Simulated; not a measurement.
Relaxing TiAs in the zincblende type

First guess:

```
CELL_PARAMETERS angstrom
0.00000 2.98713 2.98713
2.98713 0.00000 2.98713
2.98713 2.98713 0.00000
ATOMIC_POSITIONS crystal
Ti 0.00000 0.00000 0.00000
As 0.25000 0.25000 0.25000
```

These are results of DFT, PBE, PAW with the program's default frozen-core files, scalar-relativistic, not measurements.

Cell and atoms relax within the symmetry of the start on a 12×12×12 k mesh with 0.03 eV Fermi–Dirac smearing.

The start is built from a prototype, known or not as a phase of this compound; the cutoff is 420 eV.

Spin polarisation is left out, and whether a magnetic state lies lower isn't shown here.

Problem. What is the pressure of the first guess?

Solution. -6.41 GPa.

Problem. What does it relax to?

Solution. a = 5.763 Å, b = 5.763 Å, c = 5.763 Å, α = 90.00°, β = 90.00°, γ = 90.00° (conventional cell), 23.92 Å³ per atom:
```
CELL_PARAMETERS angstrom
0.00000 2.88130 2.88130
2.88130 0.00000 2.88130
2.88130 2.88130 0.00000
ATOMIC_POSITIONS crystal
Ti 0.00000 0.00000 0.00000
As 0.25000 0.25000 0.25000
```

Problem. How much energy does the relaxation release?

Solution. 60 meV/atom.

The run behind this (2 atoms in its input) needed 22 s of wall time on one thread (processor not recorded). The program was a development build.
